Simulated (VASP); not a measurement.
# InSe in VASP: notebook

Runs on InSe. Level: PBE. Tasks: single point.

Program: VASP 6.6.1. These are calculated values, not measurements. Logs are shortened: lines on timing, memory, paths and dates and some standing lists are left out, and cuts for length are marked.

## (1) The slab as given

The cell holds a slab with vacuum, 4 atoms: a = 4.037 Å, b = 4.037 Å, c = 33.765 Å, α = 90.00°, β = 90.00°, γ = 120.00°.

The cell was built by a generator and needn't be a form met in nature.

## (2) Single point, PBE

INCAR

```
SYSTEM = InSe
ALGO     = Normal         ! electronic algorithm
DIPOL    = 0.5 0.5 0.326
EDIFF    = 1E-6           ! SCF threshold, eV
ENCUT    = 520            ! plane-wave cutoff, eV
GGA      = PE             ! functional
IDIPOL   = 3            
ISIF     = 2              ! what is computed and relaxed
ISMEAR   = 0              ! smearing method
LASPH    = .True.         ! aspherical terms in the spheres
LCHARG   = .False.        ! write CHGCAR
LDIPOL   = .True.       
LREAL    = .False.        ! projectors in reciprocal space
LWAVE    = .False.        ! write WAVECAR
NBANDS   = 27             ! bands
NELM     = 100            ! most SCF steps
PREC     = Accurate       ! precision mode
SIGMA    = 0.01           ! smearing width, eV
```

KPOINTS

```
k-points
0
Gamma
  6 6 1
  0 0 0
```

POSCAR

```
InSe
1.0
    4.0372203537      0.0000000000      0.0000000000
   -2.0186101768      3.4963353870      0.0000000000
    0.0000000000      0.0000000000     33.7651760032
In Se
2 2
Direct
    0.3333333333      0.6666666667      0.3671853168
    0.3333333333      0.6666666667      0.2843735555
    0.6666666667      0.3333333333      0.4045734832
    0.6666666667      0.3333333333      0.2469853891
```

Potentials or basis: VASP PAW PBE potentials, release 64 (In_d, Se).

Command:

```
$ cat potpaw_PBE.64/In_d/POTCAR potpaw_PBE.64/Se/POTCAR > POTCAR
$ mpirun -np 1 vasp_std > vasp.out
```

OUTCAR:

```text
SYSTEM = InSe
   EDIFF = 1E-6
   ENCUT = 520
   GGA = PE
   ISIF = 2
   ISMEAR = 0
   LASPH = .True.
   LREAL = .False.
   NELM = 100
   PREC = Accurate

 ion  position               nearest neighbor table
   1  0.333  0.667  0.367-   3 2.65   3 2.65   3 2.65   2 2.80
   2  0.333  0.667  0.284-   4 2.65   4 2.65   4 2.65   1 2.80
   3  0.667  0.333  0.405-   1 2.65   1 2.65   1 2.65
   4  0.667  0.333  0.247-   2 2.65   2 2.65   2 2.65

  LATTYP: Found a hexagonal cell.
 ALAT       =     4.0372203537
 C/A-ratio  =     8.3634711621

  Lattice vectors:

 A1 = (   4.0372203537,   0.0000000000,   0.0000000000)
 A2 = (  -2.0186101768,   3.4963353870,   0.0000000000)
 A3 = (   0.0000000000,   0.0000000000,  33.7651760032)

Analysis of symmetry for initial positions (statically):
=====================================================================
 Subroutine PRICEL returns:
 Original cell was already a primitive cell.

 Routine SETGRP: Setting up the symmetry group for a
 hexagonal supercell.

 Subroutine GETGRP returns: Found 12 space group operations
 (whereof  6 operations were pure point group operations)
 out of a pool of 24 trial point group operations.

The static configuration has the point symmetry C_3v.
 The point group associated with its full space group is D_3h.

Analysis of symmetry for dynamics (positions and initial velocities):
=====================================================================
 Subroutine PRICEL returns:
 Original cell was already a primitive cell.

 Routine SETGRP: Setting up the symmetry group for a
 hexagonal supercell.

 Subroutine GETGRP returns: Found 12 space group operations
 (whereof  6 operations were pure point group operations)
 out of a pool of 24 trial point group operations.

The dynamic configuration has the point symmetry C_3v.
 The point group associated with its full space group is D_3h.

 Subroutine INISYM returns: Found 12 space group operations
 (whereof  6 operations are pure point group operations),
 and found     1 'primitive' translations

----------------------------------------------------------------------------------------

                                     Primitive cell

  volume of cell :     476.6115

  direct lattice vectors                    reciprocal lattice vectors
     4.037220354  0.000000000  0.000000000     0.247695174  0.143006876  0.000000000
    -2.018610177  3.496335387  0.000000000     0.000000000  0.286013751  0.000000000
     0.000000000  0.000000000 33.765176003     0.000000000  0.000000000  0.029616312

  length of vectors
     4.037220354  4.037220354 33.765176003     0.286013751  0.286013751  0.029616312

  position of ions in fractional coordinates (direct lattice)
     0.333333333  0.666666667  0.367185317
     0.333333333  0.666666667  0.284373555
     0.666666667  0.333333333  0.404573483
     0.666666667  0.333333333  0.246985389

  ion indices of the primitive-cell ions
   primitive index   ion index
                 1           1
                 2           2
                 3           3
                 4           4

----------------------------------------------------------------------------------------

 KPOINTS: k-points

Automatic generation of k-mesh.
 Grid dimensions read from file:
 generate k-points for:    6    6    1

 Generating k-lattice:

  Cartesian coordinates                     Fractional coordinates (reciprocal lattice)
     0.041282529  0.023834479  0.000000000     0.166666667  0.000000000  0.000000000
     0.000000000  0.047668959  0.000000000     0.000000000  0.166666667  0.000000000
     0.000000000  0.000000000  0.029616312     0.000000000  0.000000000  1.000000000

  Length of vectors
     0.047668959  0.047668959  0.029616312

  Shift w.r.t. Gamma in fractional coordinates (k-lattice)
     0.000000000  0.000000000  0.000000000

 Subroutine IBZKPT returns following result:
 ===========================================

 Found      7 irreducible k-points:

 Following reciprocal coordinates:
            Coordinates               Weight
  0.000000  0.000000  0.000000      1.000000
  0.166667 -0.000000  0.000000      6.000000
  0.333333  0.000000  0.000000      6.000000
  0.500000 -0.000000  0.000000      3.000000
  0.166667  0.166667  0.000000      6.000000
  0.333333  0.166667  0.000000     12.000000
  0.333333  0.333333  0.000000      2.000000
   k-points           NKPTS =      7   k-points in BZ     NKDIM =      7   number of bands    NBANDS=     27
   number of dos      NEDOS =    301   number of ions     NIONS =      4
   total plane-waves  NPLWV = 226800
   dimension x,y,z NGX =    30 NGY =   30 NGZ =  252
   dimension x,y,z NGXF=    60 NGYF=   60 NGZF=  504
   ions per type =               2   2
   NGX,Y,Z   is equivalent  to a cutoff of  12.35, 12.35, 12.41 a.u.
   NGXF,Y,Z  is equivalent  to a cutoff of  24.71, 24.71, 24.81 a.u.
 SYSTEM =  InSe
   PREC   = accura    normal or accurate (medium, high low for compatibility)
   ISTART =      0    job   : 0-new  1-cont  2-samecut
   ICHARG =      2    charge: 1-file 2-atom 10-const
   ISPIN  =      1    spin polarized calculation?
   LNONCOLLINEAR =      F non collinear calculations
   LSORBIT =      F    spin-orbit coupling
   LASPH  =      T    aspherical Exc in radial PAW
   ENCUT  =  520.0 eV  38.22 Ry    6.18 a.u.   7.51  7.51 62.78*2*pi/ulx,y,z
   NELM   =    100;   NELMIN=  2; NELMDL= -5     # of ELM steps
   EDIFF  = 0.1E-05   stopping-criterion for ELM
[... 8 lines left out ...]
   TEBEG  =    0.0;   TEEND  =   0.0 temperature during run
   PSTRESS=    0.0 pullay stress
   NELECT =      38.0000    total number of electrons
   NUPDOWN=      -1.0000    fix difference up-down
   EMIN   =  10.00;   EMAX   =-10.00  energy-range for DOS
   EFERMI =   0.00;   METHOD = LEGACY
   ISMEAR =     0;   SIGMA  =   0.01  broadening in eV -4-tet -1-fermi 0-gaus
   EFERMI_NEDOS =   21; number of points for ismear=-14 and -15
   IALGO  =     38    algorithm
   IMIX   =      4    mixing-type and parameters
     AMIX     =   0.40;   BMIX     =  1.00
     AMIX_MAG =   1.60;   BMIX_MAG =  1.00
  volume/ion in A,a.u.               =     119.15       804.08
  Fermi-wavevector in a.u.,A,eV,Ry     =   0.704608  1.331517  6.754926  0.496473
  Thomas-Fermi vector in A             =   1.789896
   LORBIT       =      0    0 simple, 1 ext, 2 COOP (PROOUT), +10 PAW based schemes
   GGA     = PE    functional components
   LHFCALC =     F    Hartree Fock is set to
   AEXX    =    0.0000 exact exchange contribution
   IVDW    =     0    specifies the selected vdW correction
   LEPSILON=     F    determine dielectric tensor
   LRPA    =     F    only Hartree local field effects (RPA)
 non-spin polarized calculation
 Gauss-broadening in eV      SIGMA  =   0.01
  energy-cutoff  :      520.00
  volume of cell :      476.61
 maximum number of plane-waves:     12907
   NGX = 15   NGY = 15   NGZ =125

 dipolmoment           0.000000      0.000000     -0.000001 electrons x Angstroem

 number of electron      38.0000003 magnetization

 dipolmoment           0.000000      0.000000      0.000002 electrons x Angstroem

 Free energy of the ion-electron system (eV)
  ---------------------------------------------------
  ext. energy  EPLUGINS =         0.00000000
  ---------------------------------------------------
  free energy    TOTEN  =       -14.19163066 eV

  energy without entropy =      -14.19163066  energy(sigma->0) =      -14.19163066

 E-fermi :  -3.5762     XC(G=0):  -2.5095

 val. band max:       -3.6305289139   @ k =   0.1667  -0.0000   0.0000
 cond. band min:      -2.1218906347   @ k =   0.0000   0.0000   0.0000
 fundamental gap:      1.5086382792
 Fermi energy:        -3.5762468613

 k-point     1 :       0.0000    0.0000    0.0000
  band No.  band energies     occupation
      1     -17.7130      2.00000
      2     -17.5292      2.00000
      3     -17.5292      2.00000
      4     -17.4478      2.00000
      5     -17.4478      2.00000
      6     -17.4363      2.00000
[... 19 lines left out ...]
     26       2.3389      0.00000
     27       2.5505      0.00000

 k-point     2 :       0.1667   -0.0000    0.0000
  band No.  band energies     occupation
      1     -17.7176      2.00000
      2     -17.6045      2.00000
      3     -17.5448      2.00000
      4     -17.5255      2.00000
      5     -17.4430      2.00000
      6     -17.4299      2.00000
[... 19 lines left out ...]
     26       2.2956      0.00000
     27       2.6720      0.00000

 k-point     3 :       0.3333    0.0000    0.0000
  band No.  band energies     occupation
      1     -17.7866      2.00000
      2     -17.6799      2.00000
      3     -17.6513      2.00000
      4     -17.5243      2.00000
      5     -17.4563      2.00000
      6     -17.3941      2.00000
[... 19 lines left out ...]
     26       2.9466      0.00000
     27       3.6648      0.00000

 k-point     4 :       0.5000   -0.0000    0.0000
  band No.  band energies     occupation
      1     -17.8336      2.00000
      2     -17.7329      2.00000
      3     -17.6501      2.00000
      4     -17.5254      2.00000
      5     -17.4627      2.00000
      6     -17.3765      2.00000
[... 19 lines left out ...]
     26       3.8973      0.00000
     27       4.1779      0.00000

 k-point     5 :       0.1667    0.1667    0.0000
  band No.  band energies     occupation
      1     -17.7591      2.00000
      2     -17.6493      2.00000
      3     -17.6472      2.00000
      4     -17.5283      2.00000
      5     -17.4476      2.00000
      6     -17.4079      2.00000
[... 19 lines left out ...]
     26       2.9095      0.00000
     27       3.0834      0.00000

 k-point     6 :       0.3333    0.1667    0.0000
  band No.  band energies     occupation
      1     -17.8223      2.00000
      2     -17.7253      2.00000
      3     -17.6508      2.00000
      4     -17.5357      2.00000
      5     -17.4503      2.00000
      6     -17.3878      2.00000
[... 19 lines left out ...]
     26       3.8058      0.00000
     27       3.8196      0.00000

 k-point     7 :       0.3333    0.3333    0.0000
  band No.  band energies     occupation
      1     -17.8334      2.00000
      2     -17.7421      2.00000
      3     -17.6494      2.00000
      4     -17.5466      2.00000
      5     -17.4361      2.00000
      6     -17.3993      2.00000
[... 19 lines left out ...]
     26       3.8524      0.00000
     27       4.3080      0.00000

------------------------ aborting loop because EDIFF is reached ----------------------------------------

 vacuum level on the upper side and lower side of the slab       (xc-potential included)        -0.006        -0.006

  FORCE on cell =-STRESS in cart. coord.  units (eV):
  Direction    XX          YY          ZZ          XY          YZ          ZX
  --------------------------------------------------------------------------------------
  -------------------------------------------------------------------------------------
  Total        1.2688095      1.2688095      1.0310045      0.0000000      0.0000000     -0.0000000
  in kB        4.2652300      4.2652300      3.4658245      0.0000000      0.0000000     -0.0000000
  external PRESSURE =       3.9987615 kB  Pullay stress =       0.0000000 kB

 VOLUME and BASIS-vectors are now :
 -----------------------------------------------------------------------------
  energy-cutoff  :      520.00
  volume of cell :      476.61
      direct lattice vectors                 reciprocal lattice vectors
     4.037220354  0.000000000  0.000000000     0.247695174  0.143006876  0.000000000
    -2.018610177  3.496335387  0.000000000     0.000000000  0.286013751  0.000000000
     0.000000000  0.000000000 33.765176003     0.000000000  0.000000000  0.029616312

 POSITION                                       TOTAL-FORCE (eV/Angst)
 -----------------------------------------------------------------------------------
     -0.00000      2.33089     12.39808         0.000000     -0.000000     -0.128322
     -0.00000      2.33089      9.60192         0.000000      0.000000      0.128322
      2.01861      1.16545     13.66049        -0.000000      0.000000      0.265036
      2.01861      1.16545      8.33951        -0.000000      0.000000     -0.265036
 -----------------------------------------------------------------------------------
    total drift:                               -0.000000      0.000000      0.000147

  FREE ENERGIE OF THE ION-ELECTRON SYSTEM (eV)
  ---------------------------------------------------
  free  energy   TOTEN  =       -14.1916306633 eV

  energy  without entropy=      -14.1916306633  energy(sigma->0) =      -14.19163066

 vacuum level on the upper side and lower side of the slab         2.278         2.278
```

It took 89 s on 1 thread of Intel Xeon 6975P-C (Granite Rapids), shared host; peak memory 0.49 GiB.

Results:

```
Free energy            : -14.1916 eV
Largest force          : 0.265 eV/Å
Band gap on the k mesh : 1.51 eV, indirect (least direct gap 1.58 eV)
```

Forces on the atoms (eV/Å):
```
In   0.000  0.000 -0.128
In   0.000  0.000  0.128
Se   0.000  0.000  0.265
Se   0.000  0.000 -0.265
```

Levels at points of the mesh, in eV from the valence-band top:
| k point | band 15 | band 16 | band 17 | band 18 | band 19 | band 20 | band 21 | band 22 | band 23 | band 24 |
| --- | --- | --- | --- | --- | --- | --- | --- | --- | --- | --- |
| (0.00, 0.00, 0.00) | -0.59 | -0.59 | -0.51 | -0.51 | -0.08 | 1.51 | 2.71 | 4.96 | 4.96 | 5.52 |
| (0.50, 0.00, 0.00) | -2.53 | -1.63 | -1.58 | -1.45 | -0.94 | 2.28 | 2.29 | 4.18 | 4.50 | 5.26 |

Caveat: spin-orbit coupling is left out, which moves the levels of the heavy elements.

## (3) Single point, PBE, non-collinear spin, zero start, spin-orbit coupling

INCAR

```
SYSTEM = InSe
ALGO = Normal
DIPOL = 0.5 0.5 0.326
EDIFF = 1E-6
ENCUT = 520
GGA = PE
GGA_COMPAT = .FALSE.
IDIPOL = 3
ISIF = 2
ISMEAR = 0
LASPH = .TRUE.
LCHARG = .TRUE.
LDIPOL = .TRUE.
LORBIT = 11
LORBMOM = .TRUE.
LREAL = .FALSE.
LSORBIT = .TRUE.
LVACPOTAV = .TRUE.
LVHAR = .TRUE.
LWAVE = .FALSE.
MAGMOM = 0 0 0 0 0 0 0 0 0 0 0 0
NBANDS = 52
NELM = 150
PREC = Accurate
SIGMA = 0.01
```

KPOINTS

```
k-points
0
G
  6 6 1
  0 0 0
```

POSCAR is that of step 2.

Potentials or basis: VASP PAW PBE potentials, release 64 (In_d, Se).

Command:

```
$ cat potpaw_PBE.64/In_d/POTCAR potpaw_PBE.64/Se/POTCAR > POTCAR
$ mpirun -np 1 vasp_ncl > vasp.out
```

Run time: 10 min. Hardware: 1 thread of Intel Xeon 6975P-C (Granite Rapids), shared host; peak memory 1.5 GiB.

The run converged. Its results:

```yaml
Free_energy: -14.3028 eV
Largest_force: 0.264 eV/Å
Net_moment: 0.00 μB per cell
Valence_electrons_inside_the_program's_atomic_spheres: In 11.40; Se 3.83
Work_function_of_the_upper_face: 5.85 eV
Work_function_of_the_lower_face: 5.85 eV
```

Forces on the atoms (eV/Å):
```
In   0.000  0.000 -0.133
In   0.000  0.000  0.133
Se   0.000  0.000  0.264
Se   0.000  0.000 -0.264
```

Moments on the atoms (μB; x, y, z):
```
In  0.00 0.00 0.00
In  0.00 0.00 0.00
Se  0.00 0.00 0.00
Se  0.00 0.00 0.00
```
